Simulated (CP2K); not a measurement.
# TiMo (Pm-3m) in CP2K: notebook

The runs below take TiMo through band structure, with LDA, PBEsol, r2SCAN.

Program: CP2K 2026.2. These are calculated values, not measurements. Logs are shortened: lines on timing, memory, paths and dates and some standing lists are left out, and cuts for length are marked.

### Step 1. The crystal as given

The structure is cubic, space group Pm-3m (No. 221). Conventional cell: a = 3.165 Å, b = 3.165 Å, c = 3.165 Å, α = 90.00°, β = 90.00°, γ = 90.00°. Around Ti (site symmetry m-3m) lie 8 Mo at 2.74 Å. Mo (site symmetry m-3m) has 8 Ti at 2.74 Å as nearest neighbours.

The cell was built by a generator and needn't be a form met in nature.

### Step 2. Band structure, LDA

Input file timo_bands.inp:

```
&GLOBAL
  PROJECT timo_bands
  RUN_TYPE ENERGY_FORCE
  PRINT_LEVEL LOW
&END GLOBAL
&FORCE_EVAL
  METHOD QS
  STRESS_TENSOR ANALYTICAL
  &DFT
    BASIS_SET_FILE_NAME BASIS_MOLOPT_UZH
    POTENTIAL_FILE_NAME GTH_POTENTIALS
    &MGRID
      CUTOFF 450
      REL_CUTOFF 60
      NGRIDS 4
    &END MGRID
    &QS
      METHOD GPW
      EPS_DEFAULT 1.0E-10
    &END QS
    &KPOINTS
      SCHEME MONKHORST-PACK 8 8 8
      GAMMA_CENTERED T
      SYMMETRY T
      SYMMETRY_BACKEND SPGLIB
    &END KPOINTS
    &SCF
      SCF_GUESS ATOMIC
      EPS_SCF 1.0E-6
      MAX_SCF 100
      ADDED_MOS 16
      CHOLESKY OFF
      EPS_EIGVAL 1.0E-7
      &DIAGONALIZATION ON
        ALGORITHM STANDARD
      &END DIAGONALIZATION
      &MIXING ON
        METHOD BROYDEN_MIXING
        ALPHA 0.4
        BETA 1.5
        NBUFFER 8
      &END MIXING
      &SMEAR ON
        METHOD FERMI_DIRAC
        ELECTRONIC_TEMPERATURE 116.05
      &END SMEAR
    &END SCF
    &XC
      &XC_FUNCTIONAL
        &LDA_X
        &END LDA_X
        &LDA_C_PW
        &END LDA_C_PW
      &END XC_FUNCTIONAL
    &END XC
    &PRINT
      &KPOINTS ON
      &END KPOINTS
      &MULLIKEN ON
      &END MULLIKEN
      &MO ON
        ENERGIES T
        OCCUPATION_NUMBERS T
        &EACH
          QS_SCF 0
        &END EACH
        ADD_LAST NUMERIC
      &END MO
      &BAND_STRUCTURE
        FILE_NAME bands.bs
        ADDED_MOS 6
        &KPOINT_SET
          UNITS B_VECTOR
          NPOINTS 8
          SPECIAL_POINT GAMMA 0.00000000 0.00000000 0.00000000
          SPECIAL_POINT X 0.00000000 0.50000000 0.00000000
          SPECIAL_POINT M 0.50000000 0.50000000 0.00000000
          SPECIAL_POINT GAMMA 0.00000000 0.00000000 0.00000000
          SPECIAL_POINT R 0.50000000 0.50000000 0.50000000
          SPECIAL_POINT X 0.00000000 0.50000000 0.00000000
        &END KPOINT_SET
        &KPOINT_SET
          UNITS B_VECTOR
          NPOINTS 8
          SPECIAL_POINT M 0.50000000 0.50000000 0.00000000
          SPECIAL_POINT R 0.50000000 0.50000000 0.50000000
        &END KPOINT_SET
      &END BAND_STRUCTURE
    &END PRINT
  &END DFT
  &SUBSYS
    &CELL
      A 3.1649100000 0.0000000000 0.0000000000
      B 0.0000000000 3.1649100000 0.0000000000
      C 0.0000000000 0.0000000000 3.1649100000
      PERIODIC XYZ
    &END CELL
    &COORD
      SCALED
      Ti  0.5000000000 0.5000000000 0.5000000000
      Mo  0.0000000000 0.0000000000 0.0000000000
    &END COORD
    &KIND Ti
      BASIS_SET TZVP-MOLOPT-PBE-GTH-q12
      POTENTIAL GTH-PADE-q12
    &END KIND
    &KIND Mo
      BASIS_SET TZVP-MOLOPT-PBE-GTH-q14
      POTENTIAL GTH-PADE-q14
    &END KIND
    &PRINT
      &ATOMIC_COORDINATES ON
      &END ATOMIC_COORDINATES
      &CELL ON
      &END CELL
    &END PRINT
  &END SUBSYS
  &PRINT
    &FORCES ON
    &END FORCES
    &STRESS_TENSOR ON
    &END STRESS_TENSOR
  &END PRINT
&END FORCE_EVAL
```

Potentials or basis: GTH_POTENTIALS Ti GTH-PADE-q12, Mo GTH-PADE-q14; TZVP-MOLOPT-PBE-GTH basis.

Launch:

```
> OMP_NUM_THREADS=1 cp2k.psmp -i timo_bands.inp -o timo_bands.out
```

timo_bands.out:

```text

 CP2K| version string:                                       CP2K version 2026.2
 CP2K| Input file name                                            timo_bands.inp

 GLOBAL| Force Environment number                                              1
 GLOBAL| Basis set file name                                    BASIS_MOLOPT_UZH
 GLOBAL| Potential file name                                      GTH_POTENTIALS
 GLOBAL| MM Potential file name                                     MM_POTENTIAL
 GLOBAL| Coordinate file name                                      __STD_INPUT__
 GLOBAL| Method name                                                        CP2K
 GLOBAL| Project name                                                 timo_bands
 GLOBAL| Run type                                                   ENERGY_FORCE
 GLOBAL| FFT library                                                       FFTW3
[... 6 lines left out ...]
 GLOBAL| Total number of message passing processes                             1
 GLOBAL| Number of threads for this process                                    1
 GLOBAL| CPU model name                                                  UNKNOWN

 CELL| Volume [angstrom^3]:                                            31.701813
 CELL| Vector a [angstrom]:       3.165     0.000     0.000   |a| =     3.164910
 CELL| Vector b [angstrom]:       0.000     3.165     0.000   |b| =     3.164910
 CELL| Vector c [angstrom]:       0.000     0.000     3.165   |c| =     3.164910
 CELL| Angle (b,c), alpha [degree]:                                    90.000000
 CELL| Angle (a,c), beta  [degree]:                                    90.000000
 CELL| Angle (a,b), gamma [degree]:                                    90.000000
 CELL| Numerically orthorhombic:                                             YES
 CELL| Periodicity                                                           XYZ

 CELL_REF| Volume [angstrom^3]:                                        31.701813
 CELL_REF| Vector a [angstrom     3.165     0.000     0.000   |a| =     3.164910
 CELL_REF| Vector b [angstrom     0.000     3.165     0.000   |b| =     3.164910
 CELL_REF| Vector c [angstrom     0.000     0.000     3.165   |c| =     3.164910
 CELL_REF| Angle (b,c), alpha [degree]:                                90.000000
 CELL_REF| Angle (a,c), beta  [degree]:                                90.000000
 CELL_REF| Angle (a,b), gamma [degree]:                                90.000000
 CELL_REF| Numerically orthorhombic:                                         YES
 CELL_REF| Periodicity                                                       XYZ

[... 8 lines left out ...]
 TOTAL NUMBERS AND MAXIMUM NUMBERS

  Total number of            - Atomic kinds:                                   2
                             - Atoms:                                          2
                             - Shell sets:                                     2
                             - Shells:                                        22
                             - Primitive Cartesian functions:                 12
                             - Cartesian basis functions:                     82
                             - Spherical basis functions:                     70

  Maximum angular momentum of- Orbital basis functions:                        3
                             - Local part of the GTH pseudopotential:          2
                             - Non-local part of the GTH pseudopotential:      4

 MODULE QUICKSTEP: ATOMIC COORDINATES IN ANGSTROM

   Atom Kind Element         X             Y             Z       Z(eff)     Mass
      1    1 Ti   22      1.582455      1.582455      1.582455  12.0000  47.8670
      2    2 Mo   42      0.000000      0.000000      0.000000  14.0000  95.9600

 SCF PARAMETERS         Density guess:                                    ATOMIC
                        --------------------------------------------------------
                        max_scf:                                             100
[... 7 lines left out ...]
                        --------------------------------------------------------
                        level_shift [a.u.]:                             0.000000
                        added MOs                                        16    0
                        --------------------------------------------------------
                        Mixing method:                            BROYDEN_MIXING
                                                charge density mixing in g-space
                        --------------------------------------------------------
                        Smear method:                                FERMI_DIRAC
                        Electronic temperature [K]:                        116.0
                        Electronic temperature [a.u.]:                  3.68E-04
                        Accuracy threshold:                             1.00E-10
                        --------------------------------------------------------
                        No outer SCF

 *******************************************************************************
                                    Kpoints
 *******************************************************************************
[... 12 lines left out ...]
 BRILLOUIN|     3           0.04688       -0.37500       -0.37500       -0.12500
 BRILLOUIN|     4           0.02344       -0.37500       -0.37500        0.00000
 BRILLOUIN|     5           0.02344       -0.37500       -0.37500        0.50000
 BRILLOUIN|     6           0.04688       -0.37500       -0.25000       -0.25000
[... 27 lines left out ...]
 BRILLOUIN|    34           0.00586        0.00000        0.50000        0.50000
 BRILLOUIN|    35           0.00195        0.50000        0.50000        0.50000
 *******************************************************************************

 Extrapolation method: initial_guess

 Number of electrons:                                                         26
 Number of occupied orbitals:                                                 13
 Number of molecular orbitals:                                                29

 Number of orbital functions:                                                 70
 Number of independent orbital functions:                                     70

 SCF WAVEFUNCTION OPTIMIZATION

  Step     Update method      Time    Convergence         Total energy    Change
  ------------------------------------------------------------------------------
     1 NoMix/Diag. 0.40E+00   10.9     1.90682418      -127.1850239497 -1.27E+02
     2 Broy./Diag. 0.40E+00    8.0     0.24211411      -127.9871628015 -8.02E-01
     3 Broy./Diag. 0.40E+00    8.0     0.10999149      -127.7569016435  2.30E-01
     4 Broy./Diag. 0.40E+00    8.0     0.10135532      -126.8935165582  8.63E-01
     5 Broy./Diag. 0.40E+00    8.1     0.05477158      -126.3717471568  5.22E-01
     6 Broy./Diag. 0.40E+00    8.0     0.00337597      -126.4510607402 -7.93E-02
     7 Broy./Diag. 0.40E+00    8.0     0.00076894      -126.4146762809  3.64E-02
     8 Broy./Diag. 0.40E+00    8.0     0.00044927      -126.4115629007  3.11E-03
     9 Broy./Diag. 0.40E+00    8.0     0.00009820      -126.4102373823  1.33E-03
    10 Broy./Diag. 0.40E+00    8.1     0.00004768      -126.4100889188  1.48E-04
    11 Broy./Diag. 0.40E+00    8.1     0.00001386      -126.4101266018 -3.77E-05
    12 Broy./Diag. 0.40E+00    8.1     0.00000393      -126.4101225196  4.08E-06
    13 Broy./Diag. 0.40E+00    8.1     0.00000042      -126.4101215958  9.24E-07

  *** SCF run converged in    13 steps ***

  Electronic density on regular grids:        -25.9999999997        0.0000000003
  Core density on regular grids:               25.9999999989       -0.0000000011
  Total charge density on r-space grids:       -0.0000000008
  Total charge density g-space grids:          -0.0000000008

  Overlap energy of the core charge distribution:               0.00000000000000
  Self energy of the core charge distribution:               -235.48182128492647
  Core Hamiltonian energy:                                     56.96393046560993
  Hartree energy:                                              67.16817449731808
  Exchange-correlation energy:                                -15.06037127739534
  Electronic entropic energy:                                  -0.00003399641977
  Fermi energy:                                                 0.50195216579889

  Total energy:                                              -126.41012159576961
  Total energy (extrapolated to T->0):                       -126.41010459755972

 MO| EIGENVALUES AND OCCUPATION NUMBERS FOR K POINT 1
 MO|
 MO|  Index      Eigenvalue [a.u.]        Eigenvalue [eV]             Occupation
 MO|      1              -1.676306             -45.614606               2.000000
 MO|      2              -1.568357             -42.677164               2.000000
 MO|      3              -0.744904             -20.269859               2.000000
 MO|      4              -0.743746             -20.238367               2.000000
 MO|      5              -0.743746             -20.238367               2.000000
 MO|      6              -0.669852             -18.227599               2.000000
[... 481 lines left out ...]
 MO|     28               1.426361              38.813260               0.000000
 MO|     29               1.447442              39.386907               0.000000
 MO| Sum:                                                              24.000000
 MO| E(Fermi):            0.501952 a.u.         13.658813 eV

 [... the levels of further k-points ...]

 !-----------------------------------------------------------------------------!
                     Mulliken Population Analysis

 #  Atom  Element  Kind  Atomic population                           Net charge
       1     Ti       1         10.780112                              1.219888
       2     Mo       2         15.219888                             -1.219888
 # Total charge                             26.000000                 -0.000000

 !-----------------------------------------------------------------------------!

 KPOINTS| Band Structure Calculation
 KPOINTS| Number of k-point sets                                               2
 KPOINTS| Number of added MOs/bands                                            6
 KPOINTS| Number of k-points in set    1                                      41
 KPOINTS| In units of b-vector [2pi/Bohr]
 KPOINTS| Special point     1       GAMMA     0.000000     0.000000     0.000000
 KPOINTS| Special point     2           X     0.000000     0.500000     0.000000
 KPOINTS| Special point     3           M     0.500000     0.500000     0.000000
 KPOINTS| Special point     4       GAMMA     0.000000     0.000000     0.000000
 KPOINTS| Special point     5           R     0.500000     0.500000     0.500000
 KPOINTS| Special point     6           X     0.000000     0.500000     0.000000
 KPOINTS| Number of k-points in set    2                                       9
 KPOINTS| In units of b-vector [2pi/Bohr]
 KPOINTS| Special point     1           M     0.500000     0.500000     0.000000
 KPOINTS| Special point     2           R     0.500000     0.500000     0.500000

 ENERGY| Total FORCE_EVAL ( QS ) energy [hartree]           -126.410121804460545

 FORCES| Atomic forces [hartree/bohr]
 FORCES|   Atom     x               y               z               |f|
 FORCES|      1 -1.23348558E-11 -1.26240739E-11 -1.17671035E-11   2.12127469E-11
 FORCES|      2 -5.22772643E-11 -5.19875067E-11 -5.28311892E-11   9.07014210E-11
 FORCES| Sum    -6.46121201E-11 -6.46115806E-11 -6.45982927E-11
 FORCES| Total atomic force                                       1.11903181E-10

 STRESS| Analytical stress tensor [bar]
 STRESS|                        x                   y                   z
 STRESS|      x       -1.07890330352E+05   1.05280026548E-05   1.50251545811E-05
 STRESS|      y        1.05280026548E-05  -1.07890321618E+05   5.73440559281E-06
 STRESS|      z        1.50251545811E-05   5.73440559281E-06  -1.07890432115E+05
 STRESS| 1/3 Trace                                            -1.07890361362E+05
 STRESS| Determinant                                          -1.25587941814E+15

 STRESS| Eigenvectors and eigenvalues of the analytical stress tensor [bar]
 STRESS|                        1                   2                   3
 STRESS| Eigenvalues  -1.07890432115E+05  -1.07890330352E+05  -1.07890321618E+05
 STRESS|      x          -0.000147642075      0.999999262496      0.001205491027
 STRESS|      y          -0.000051882401     -0.001205498699      0.999999272040
 STRESS|      z           0.999999987755      0.000147579423      0.000052060345
```

Wall time 2.2 min (1 thread of Arm Neoverse N1, shared host); peak memory 0.38 GiB.

What came out:

| Quantity | Value |
| --- | --- |
| Free energy | -3439.7943 eV |
| Pressure | -10.8 GPa |
| Band gap on the k mesh | none (metal or under the smearing width) |
| Mulliken charges | Ti +1.22; Mo -1.22 e |

Levels at the corners of the path, in eV from the Fermi level:
| point | band 9 | band 10 | band 11 | band 12 | band 13 | band 14 | band 15 | band 16 |
| --- | --- | --- | --- | --- | --- | --- | --- | --- |
| Γ | -6.22 | -3.53 | -3.53 | 0.36 | 0.36 | 0.36 | 2.93 | 2.93 |
| X | -3.20 | -2.20 | -1.64 | -0.06 | 0.30 | 0.30 | 1.51 | 1.51 |
| M | -3.75 | -3.41 | -1.46 | -1.46 | 2.01 | 2.01 | 2.81 | 3.04 |
| Γ | -6.22 | -3.53 | -3.53 | 0.36 | 0.36 | 0.36 | 2.93 | 2.93 |
| R | -1.94 | -1.94 | -1.94 | -0.31 | -0.31 | -0.31 | 3.34 | 3.34 |
| X | -3.20 | -2.20 | -1.64 | -0.06 | 0.30 | 0.30 | 1.51 | 1.51 |
| M | -3.75 | -3.41 | -1.46 | -1.46 | 2.01 | 2.01 | 2.81 | 3.04 |
| R | -1.94 | -1.94 | -1.94 | -0.31 | -0.31 | -0.31 | 3.34 | 3.34 |

Caveat: Mulliken charges move with the basis; the basis of atomic orbitals isn't converged, which shifts pressures, moduli and gaps.

### Step 3. Band structure, PBEsol

Changes to timo_bands.inp since step 2:

```diff
@@ -10,3 +10,3 @@
     BASIS_SET_FILE_NAME BASIS_MOLOPT_UZH
-    POTENTIAL_FILE_NAME GTH_POTENTIALS
+    POTENTIAL_FILE_NAME POTENTIAL_UZH
     &MGRID
@@ -14,3 +14,3 @@
       REL_CUTOFF 60
-      NGRIDS 4
+      NGRIDS 5
     &END MGRID
@@ -18,3 +18,3 @@
       METHOD GPW
-      EPS_DEFAULT 1.0E-10
+      EPS_DEFAULT 1.0E-9
     &END QS
@@ -44,3 +44,3 @@
         METHOD FERMI_DIRAC
-        ELECTRONIC_TEMPERATURE 116.05
+        ELECTRONIC_TEMPERATURE 300.56
       &END SMEAR
@@ -49,6 +49,6 @@
       &XC_FUNCTIONAL
-        &LDA_X
-        &END LDA_X
-        &LDA_C_PW
-        &END LDA_C_PW
+        &GGA_X_PBE_SOL
+        &END GGA_X_PBE_SOL
+        &GGA_C_PBE_SOL
+        &END GGA_C_PBE_SOL
       &END XC_FUNCTIONAL
@@ -68,2 +68,7 @@
       &END MO
+      &LOWDIN ON
+      &END LOWDIN
+      &HIRSHFELD ON
+        SHAPE_FUNCTION DENSITY
+      &END HIRSHFELD
       &BAND_STRUCTURE
@@ -92,5 +97,4 @@
     &CELL
-      A 3.1649100000 0.0000000000 0.0000000000
-      B 0.0000000000 3.1649100000 0.0000000000
-      C 0.0000000000 0.0000000000 3.1649100000
+      ABC 3.1649100000 3.1649100000 3.1649100000
+      ALPHA_BETA_GAMMA 90.0000000000 90.0000000000 90.0000000000
       PERIODIC XYZ
@@ -104,3 +108,3 @@
       BASIS_SET TZVP-MOLOPT-PBE-GTH-q12
-      POTENTIAL GTH-PADE-q12
+      POTENTIAL GTH-PBE-q12
     &END KIND
@@ -108,3 +112,3 @@
       BASIS_SET TZVP-MOLOPT-PBE-GTH-q14
-      POTENTIAL GTH-PADE-q14
+      POTENTIAL GTH-PBE-q14
     &END KIND
```

Potentials or basis: POTENTIAL_UZH Ti GTH-PBE-q12, Mo GTH-PBE-q14; TZVP-MOLOPT-PBE-GTH basis.

Launch:

```
> OMP_NUM_THREADS=1 cp2k.psmp -i timo_bands.inp -o timo_bands.out
```

Wall time 1.9 min (1 thread of Arm Neoverse N1, shared host); peak memory 0.36 GiB.

The run converged. Its results:

```yaml
Free_energy: -3420.8533 eV
Pressure: -5.5 GPa
Band_gap_on_the_k_mesh: none (metal or under the smearing width)
Mulliken_charges: Ti +0.50; Mo -0.50 e
Hirshfeld_charges: Ti -0.10; Mo +0.10 e
```

Levels at the corners of the path, in eV from the Fermi level:
| point | band 8 | band 9 | band 10 | band 11 | band 12 | band 13 | band 14 | band 15 | band 16 | band 17 |
| --- | --- | --- | --- | --- | --- | --- | --- | --- | --- | --- |
| Γ | -32.05 | -6.21 | -3.57 | -3.57 | 0.36 | 0.36 | 0.36 | 2.95 | 2.95 | 4.70 |
| X | -32.12 | -3.20 | -2.19 | -1.67 | -0.08 | 0.29 | 0.29 | 1.52 | 1.52 | 1.93 |
| M | -32.10 | -3.80 | -3.42 | -1.48 | -1.48 | 2.04 | 2.04 | 2.83 | 3.07 | 3.24 |
| Γ | -32.05 | -6.21 | -3.57 | -3.57 | 0.36 | 0.36 | 0.36 | 2.95 | 2.95 | 4.70 |
| R | -32.28 | -1.98 | -1.98 | -1.98 | -0.28 | -0.28 | -0.28 | 3.36 | 3.36 | 3.65 |
| X | -32.12 | -3.20 | -2.19 | -1.67 | -0.08 | 0.29 | 0.29 | 1.52 | 1.52 | 1.93 |
| M | -32.10 | -3.80 | -3.42 | -1.48 | -1.48 | 2.04 | 2.04 | 2.83 | 3.07 | 3.24 |
| R | -32.28 | -1.98 | -1.98 | -1.98 | -0.28 | -0.28 | -0.28 | 3.36 | 3.36 | 3.65 |

Caveat: Mulliken charges move with the basis; the potentials were made for another functional, which shifts forces and pressure; the basis of atomic orbitals isn't converged, which shifts pressures, moduli and gaps.

(Part 1 of 2 ends here.)
